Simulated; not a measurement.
**Yb3PbO (distorted structure): how the settings move a single-point run**

Aim: see which settings change the result for Yb3PbO (distorted structure), by how much, and at what cost.

Computed with an electronic-structure code (reference: DFT PBE+U, plane waves, PAW, scalar-relativistic, collinear spin, unless a step's input says otherwise).

1 further run of the same task is left out (it didn't finish).

### 1 The structure to begin with

Symmetry: P1, No. 1, triclinic system. Conventional cell: a = 4.805 Å, b = 4.877 Å, c = 4.912 Å, α = 88.71°, β = 89.56°, γ = 87.50°. Pb (site symmetry 1) is surrounded by 12 Yb at 3.25 to 3.55 Å. Around O (site symmetry 1) lie 6 Yb at 2.37 to 2.54 Å. Around Yb (site symmetry 1) lie 2 O at 2.37 to 2.54 Å. Yb (site symmetry 1) is surrounded by 2 O at 2.39 to 2.42 Å. Yb (site symmetry 1) is surrounded by 2 O at 2.42 to 2.45 Å.

Structure file:

```xyz
5
Lattice="4.9113 0.0182 -0.0549 0.0182 4.8042 -0.1056 -0.0549 -0.1056 4.8751" Properties=species:S:1:pos:R:3 pbc="T T T"
Pb    4.8727    4.6671    4.6448
O     2.4008    2.3629    2.3372
Yb    0.0295    2.3661    2.3885
Yb    2.4314   -0.0209    2.4184
Yb    2.4038    2.2878    4.7603
```

### 2 The reference run

input.yaml reads:

```yaml
crystal:
  lattice:
    - [4.911274, 0.018238, -0.054936]
    - [0.018238, 4.80417, -0.105632]
    - [-0.054936, -0.105632, 4.875128]
  atoms:
    - { symbol: Pb, position: [0.999485, 0.989348, 0.985444] }
    - { symbol: O, position: [0.492517, 0.500869, 0.495823] }
    - { symbol: Yb, position: [0.009744, 0.503486, 0.500951] }
    - { symbol: Yb, position: [0.500666, 0.004775, 0.501822] }
    - { symbol: Yb, position: [0.498705, 0.496147, 0.992813] }
kpoints:
  mp_grid: { grid: [4, 4, 4], shift: [0.0, 0.0, 0.5] }
magnetization:
  spin_polarized: true
scf:
  occupations: { method: fermi_dirac }
hamiltonian:
  pseudopotentials: { kind: paw }
  xc: pbe
  hubbard:
    projectors: all-electron-ortho-atomic
    sites: [{ species: Yb, l: f, u_eff: 3.57 }]
basis:
  ecutwfc: 420
output:
  forces: true
  stress: true
  eigenvalues: true
  write_density: true
  write_potential: true
  elf: true
  volumetric_format: npy
```

The run is started by

```bash
$ dft run input.yaml --threads 1 --pin off --max-ram 2560MiB --backend cpu --events-out ev --progress --plain --runs-dir out
```

What it wrote (excerpt; [...] marks lines left out):

```text
Warning: RAYON_NUM_THREADS=1 ignored (pool sized by the plan → 1); use --threads N
Pb: projections on atomic orbitals take those of the free atom [Xe 4f14] 5d10 6s2 6p2, of charge +0.00 (hamiltonian.pseudopotentials.projection_atoms); the dataset's partial waves leave at most 2.1e-5 of an orbital's norm unspanned inside its sphere
O: projections on atomic orbitals take those of the free atom [He] 2s2 2p4, of charge +0.00 (hamiltonian.pseudopotentials.projection_atoms); the dataset's partial waves leave at most 1.9e-8 of an orbital's norm unspanned inside its sphere
Yb: projections on atomic orbitals take those of the free atom [Kr 4d10] 4f14 5s2 5p6 5d0 6s2, of charge +0.00 (hamiltonian.pseudopotentials.projection_atoms); the dataset's partial waves leave at most 1.5e-4 of an orbital's norm unspanned inside its sphere
[...]
Pseudopotentials: kind: paw
Pseudopotential: Pb, paw, valence charge 14, recommended cutoff 420 eV (normal), Pb.paw
Pseudopotential: O, paw, valence charge 6, recommended cutoff 420 eV (normal), O.paw
Pseudopotential: Yb, paw, valence charge 24, recommended cutoff 420 eV (normal), Yb.paw
Functional definition: PBE
[...]
Crystal: 5 atoms, lattice volume = 114.956 Å³
Basis set: ecut = 420 eV, 2245 PW (Γ), exchange–correlation on 72×72×72 points (8 copies of the dense FFT grid, shifted against one another)
Bands: 56, of which v1, the nominal top of the filled ones, is band 46 counted from 1 (45 counted from 0)
[...]
SCF iter  10: F=-53862.912539 eV  HF=-53862.912539 eV  |F-HF|=4.66e-8  |Δ(HF+E_count)|=   1.50e-7  Δρ=2.92e-6 (↑2.92e-6 ↓2.90e-6)  dr2=5.83e-8  dr2_m=1.08e-11  M=-0.000 μB ∫|m|=0.000 μB  ethr=1.09e-10  ⟨swp⟩=9.5  Hψ=32873  notcnv=0
[...]
SCF converged after 23 iterations (13 of them in the search for the orbital order of the open f shells)
Magnetization: -0.0000 μB (46.0000 up, 46.0000 down)
Absolute magnetization: 0.0000 μB (∫|ρ↑−ρ↓|, with the PAW one-centre terms)
Spin contamination: 0.0000 ħ² per cell (⟨S²⟩ above its minimum at these occupations)
Per-site moments (μB) at R_I (Å): [(6.077713139450844e-7, 1.3403068550503505), (3.6512162054164626e-7, 0.9783758799593694), (1.6815782285974536e-7, 0.9783758799593694), (2.020613652638289e-7, 0.9839710848660838), (1.7017802683487182e-7, 0.9999879472895156)]
Free energy (F): -53862.912539 eV
[...]
E sigma→0 (E₀):  -53862.903180 eV
Entropy (-TS):   -0.018717 eV (-3.743 meV/atom)
Fermi energy:    13.765658 eV
[...]
--- Forces (eV/Å), atoms counted from 1 ---
  atom   1  Pb     0.00826502     0.22874194     0.26452922
  atom   2  O      0.18087877    -0.00948545    -0.02622601
  atom   3  Yb    -0.35678002    -0.09894574    -0.24822271
  atom   4  Yb     0.05975170    -0.20570360    -0.21612905
  atom   5  Yb     0.10788846     0.08538450     0.22603293
[...]
--- Stress (GPa, compression-positive) ---
        0.748060      -0.353369       1.011450
       -0.353369       2.193174       2.170564
        1.011450       2.170564       1.077682
  P = ⅓ Tr σ = 1.3396 GPa (13.396 kbar)
--- Band table (eV; the first three rows and the last of 64) ---
[...]
Occupation matrices written to <dir>
```

Run time: 2.7 min. Hardware: 1 thread of Intel Xeon 6975P-C (Granite Rapids), shared host; peak memory 0.86 GiB.

### 3 Variant: occupations.method cold, occupations.width 0.01

Changes to input.yaml since step 2:

```diff
@@ -16,3 +16,3 @@
 scf:
-  occupations: { method: fermi_dirac }
+  occupations: { method: cold, width: 0.01 }
 hamiltonian:
@@ -29,5 +29 @@
   eigenvalues: true
-  write_density: true
-  write_potential: true
-  elf: true
-  volumetric_format: npy
```

The run is started by

```bash
$ dft run input.yaml --threads 1 --pin off --max-ram 2560MiB --backend cpu --events-out ev --progress --plain --runs-dir out
```

What it wrote (excerpt; [...] marks lines left out):

```text
Warning: RAYON_NUM_THREADS=1 ignored (pool sized by the plan → 1); use --threads N
Pb: projections on atomic orbitals take those of the free atom [Xe 4f14] 5d10 6s2 6p2, of charge +0.00 (hamiltonian.pseudopotentials.projection_atoms); the dataset's partial waves leave at most 2.1e-5 of an orbital's norm unspanned inside its sphere
O: projections on atomic orbitals take those of the free atom [He] 2s2 2p4, of charge +0.00 (hamiltonian.pseudopotentials.projection_atoms); the dataset's partial waves leave at most 1.9e-8 of an orbital's norm unspanned inside its sphere
Yb: projections on atomic orbitals take those of the free atom [Kr 4d10] 4f14 5s2 5p6 5d0 6s2, of charge +0.00 (hamiltonian.pseudopotentials.projection_atoms); the dataset's partial waves leave at most 1.5e-4 of an orbital's norm unspanned inside its sphere
[...]
[... 1 set-up line as earlier in the session ...]
[...]
Free energy (F): -53862.904846 eV
[...]
E sigma→0 (E₀):  -53862.904846 eV
Fermi energy:    13.775677 eV
Step filling:    the computed levels leave a gap of 0.1190 eV = 11.9 smearing widths at the electron count; against every level under it full and every level over it empty, smearing changes F+E_penalty+E_count by +1.16e-19 meV and its σ→0 estimate by -5.08e-17 meV
[...]
--- Forces (eV/Å), atoms counted from 1 ---
  atom   1  Pb     0.00847942     0.21146143     0.26245590
  atom   2  O      0.18386216    -0.00999647    -0.02713257
  atom   3  Yb    -0.35921770    -0.09262236    -0.24712355
  atom   4  Yb     0.05765020    -0.20287995    -0.21448542
  atom   5  Yb     0.10922880     0.09403884     0.22628602
[...]
--- Stress (GPa, compression-positive) ---
        0.881251      -0.342514       0.995242
       -0.342514       1.995530       2.203271
        0.995242       2.203271       1.069264
  P = ⅓ Tr σ = 1.3153 GPa (13.153 kbar)
--- Band table (eV; the first three rows and the last of 64) ---
[...]
Occupation matrices written to <dir>
```

Run time: 85 s. Hardware: 1 thread of Intel Xeon 6975P-C (Granite Rapids), shared host; peak memory 0.77 GiB.

Changing the smearing hardly moves the energy: -0.3 meV/atom.

### 4 Variant: preconditioner local_kerker

Changes to input.yaml since step 2:

```diff
@@ -17,2 +17,3 @@
   occupations: { method: fermi_dirac }
+  mixing: { preconditioner: local_kerker }
 hamiltonian:
@@ -29,5 +30 @@
   eigenvalues: true
-  write_density: true
-  write_potential: true
-  elf: true
-  volumetric_format: npy
```

The run is started by

```bash
$ dft run input.yaml --threads 1 --pin off --max-ram 2560MiB --backend cpu --events-out ev --progress --plain --runs-dir out
```

What it wrote (excerpt; [...] marks lines left out):

```text
Warning: RAYON_NUM_THREADS=1 ignored (pool sized by the plan → 1); use --threads N
Pb: projections on atomic orbitals take those of the free atom [Xe 4f14] 5d10 6s2 6p2, of charge +0.00 (hamiltonian.pseudopotentials.projection_atoms); the dataset's partial waves leave at most 2.1e-5 of an orbital's norm unspanned inside its sphere
O: projections on atomic orbitals take those of the free atom [He] 2s2 2p4, of charge +0.00 (hamiltonian.pseudopotentials.projection_atoms); the dataset's partial waves leave at most 1.9e-8 of an orbital's norm unspanned inside its sphere
Yb: projections on atomic orbitals take those of the free atom [Kr 4d10] 4f14 5s2 5p6 5d0 6s2, of charge +0.00 (hamiltonian.pseudopotentials.projection_atoms); the dataset's partial waves leave at most 1.5e-4 of an orbital's norm unspanned inside its sphere
[...]
[... 1 set-up line as earlier in the session ...]
[...]
Per-site moments (μB) at R_I (Å): [(-9.532463988607837e-7, 1.3403068550503505), (-1.2060738882287484e-6, 0.9783758799593694), (-4.5313754862085095e-7, 0.9783758799593694), (-2.64179338878425e-7, 0.9839710848660838), (-4.715175306433795e-7, 0.9999879472895156)]
Free energy (F): -53862.912539 eV
[...]
E sigma→0 (E₀):  -53862.903180 eV
Entropy (-TS):   -0.018718 eV (-3.744 meV/atom)
Fermi energy:    13.765645 eV
[...]
--- Forces (eV/Å), atoms counted from 1 ---
  atom   1  Pb     0.00825938     0.22875014     0.26454198
  atom   2  O      0.18088968    -0.00948774    -0.02622309
  atom   3  Yb    -0.35678824    -0.09895225    -0.24822941
  atom   4  Yb     0.05975352    -0.20569080    -0.21612184
  atom   5  Yb     0.10789450     0.08538791     0.22604010
[...]
--- Stress (GPa, compression-positive) ---
        0.748195      -0.353376       1.011445
       -0.353376       2.193135       2.170598
        1.011445       2.170598       1.077894
  P = ⅓ Tr σ = 1.3397 GPa (13.397 kbar)
--- Band table (eV; the first three rows and the last of 64) ---
[...]
Occupation matrices written to <dir>
```

Run time: 2.6 min. Hardware: 1 thread of Intel Xeon 6975P-C (Granite Rapids), shared host; peak memory 0.86 GiB.

With the changed mixing the energy agrees within 0.5 meV/atom.

### 5 Changing settings: hubbard.sites [{species: Yb, l: f, u_eff: 6.0}], hubbard.double_counting fll, projectors left out

Changes to input.yaml since step 2:

```diff
@@ -20,5 +20,3 @@
   xc: pbe
-  hubbard:
-    projectors: all-electron-ortho-atomic
-    sites: [{ species: Yb, l: f, u_eff: 3.57 }]
+  hubbard: { sites: [{ species: Yb, l: f, u_eff: 6.0 }], double_counting: fll }
 basis:
```

The run is started by

```bash
$ dft run input.yaml --threads 1 --pin off --max-ram 2560MiB --backend cpu --events-out ev --progress --plain --runs-dir out
```

What it wrote (excerpt; [...] marks lines left out):

```text
Warning: RAYON_NUM_THREADS=1 ignored (pool sized by the plan → 1); use --threads N
Pb: projections on atomic orbitals take those of the free atom [Xe 4f14] 5d10 6s2 6p2, of charge +0.00 (hamiltonian.pseudopotentials.projection_atoms); the dataset's partial waves leave at most 2.1e-5 of an orbital's norm unspanned inside its sphere
O: projections on atomic orbitals take those of the free atom [He] 2s2 2p4, of charge +0.00 (hamiltonian.pseudopotentials.projection_atoms); the dataset's partial waves leave at most 1.9e-8 of an orbital's norm unspanned inside its sphere
Yb: projections on atomic orbitals take those of the free atom [Kr 4d10] 4f14 5s2 5p6 5d0 6s2, of charge +0.00 (hamiltonian.pseudopotentials.projection_atoms); the dataset's partial waves leave at most 1.5e-4 of an orbital's norm unspanned inside its sphere
[...]
[... 1 set-up line as earlier in the session ...]
[...]
Per-site moments (μB) at R_I (Å): [(2.546953259279466e-7, 1.3403068550503505), (2.40466635991079e-7, 0.9783758799593694), (1.0185496524604738e-8, 0.9783758799593694), (-1.0071776439907574e-8, 0.9839710848660838), (-1.4976011017143281e-9, 0.9999879472895156)]
Free energy (F): -53862.662660 eV
[...]
E sigma→0 (E₀):  -53862.655453 eV
Entropy (-TS):   -0.014413 eV (-2.883 meV/atom)
Fermi energy:    13.708343 eV
[...]
--- Forces (eV/Å), atoms counted from 1 ---
  atom   1  Pb     0.00887704     0.22459281     0.26737163
  atom   2  O      0.19507174    -0.00569269    -0.02868380
  atom   3  Yb    -0.37801028    -0.09639948    -0.25400879
  atom   4  Yb     0.06299506    -0.21350280    -0.22102954
  atom   5  Yb     0.11107052     0.09100357     0.23635204
[...]
--- Stress (GPa, compression-positive) ---
        1.568904      -0.371588       1.044776
       -0.371588       3.037841       2.228634
        1.044776       2.228634       1.933152
  P = ⅓ Tr σ = 2.1800 GPa (21.800 kbar)
--- Band table (eV; the first three rows and the last of 64) ---
[...]
Occupation matrices written to <dir>
```

It took 2.8 min on 1 thread of Intel Xeon 6975P-C (Granite Rapids), shared host; peak memory 0.86 GiB.

Changing the Hubbard U moves the energy by +50.0 meV/atom, and the pressure goes from 1.3 to 2.2 GPa and the gap on the mesh goes from 0.12 to 0.16 eV. The U term adds an energy of its own, so the shift says nothing about which run is better. Cost: 22 SCF cycles against 23.

### 6 Comparison

```tsv
run	ending	energy change	pressure (GPa)	gap (eV)	force (eV/Å)	cycles	time
reference	converged	0	1.3	0.12	0.45	23	2.7 min
1: occupations.method cold, occupations.width 0.01	converged	-0.3 meV/atom (σ→0)	1.3	0.12	0.45	21	85 s
2: preconditioner local_kerker	converged	0.0 meV/atom	1.3	0.12	0.45	20	2.6 min
3: hubbard.sites [{species: Yb, l: f, u_eff: 6.0}], hubbard.double_counting fll, projectors left out	converged	+50.0 meV/atom (U changed: no physical gain or loss)	2.2	0.16	0.47	22	2.8 min
```

Times don't compare one to one where runs were asked for different outputs or read a saved state (see the inputs); cycles may leave out searches for a lower state.

Residual by cycle in the longest SCF loop of each run; runs are numbered as in the table. The quantity is the density residual dr2, in eV.

```tsv
cycle	reference	run 1	run 2	run 3
1	6.34	0.00204	6.34	4.11
2	3.21	0.0741	2.35	2.28
3	1.43	0.00971	0.994	2.14
4	0.615	9.0e-4	0.262	0.302
5	0.396	5.2e-5	0.0595	0.114
6	0.182	2.4e-5	0.0433	0.176
8	0.0169	9.4e-6	0.00168	0.00326
9	0.00375	1.3e-6	0.00231	0.00174
10	0.0014	2.3e-7	6.7e-4	4.9e-4
11	0.00303	1.5e-8	1.5e-4	2.4e-4
12	2.3e-4	-	-	-
13	2.2e-4	-	-	-
```

What this shows: A changed U is a change of model: its shifts are not errors of convergence. The gap of the reference lacks spin-orbit coupling, though the cell holds Yb and Pb.

The reference is no final answer either: spin-orbit coupling, which can shrink the gap with elements this heavy, is left out; the structure is made up and not relaxed.
